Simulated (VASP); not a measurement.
## CdI2: single point with PBEsol

CdI2:

```
CELL_PARAMETERS angstrom
0.00000 3.79934 3.79934
3.79934 0.00000 3.79934
3.79934 3.79934 0.00000
ATOMIC_POSITIONS crystal
Cd 0.00000 0.00000 0.00000
I 0.25000 0.25000 0.25000
I 0.75000 0.75000 0.75000
```

The cell was built by a generator and needn't be a form met in nature.

```
Program             : VASP 6.6.1
Task                : single point
Functional          : PBEsol
Potentials or basis : VASP PAW PBE potentials, release 64 (Cd, I)
Cutoff              : 520 eV
k mesh              : 4 × 4 × 4
Occupations         : fermi-dirac, width 0.02 eV
Spin                : no spin polarisation
```

- Pressure: -1.3 GPa
- Band gap on the k mesh: none (metal or under the smearing width)

Levels at points of the mesh, in eV from the Fermi level:
```csv
k point,band 10,band 11,band 12,band 13,band 14,band 15,band 16,band 17
"(0.00, 0.00, 0.00)",-2.47,-1.07,-1.07,-1.07,-0.82,3.09,3.09,3.09
"(0.50, 0.00, 0.00)",-2.40,-2.40,-1.85,-1.85,1.67,4.96,4.96,5.84
"(0.50, 0.50, 0.00)",-3.59,-0.29,-0.29,-0.01,0.40,3.89,6.29,6.29
```

Wall time 13 s on 1 thread of Intel(R) Xeon(R) Platinum 8488C (Sapphire Rapids) (shared host), peak memory 0.24 GiB.

Caveat: the PAW data sets were made with another functional, which shifts forces and pressure a little. Spin-orbit coupling is left out, which matters for the levels of I.
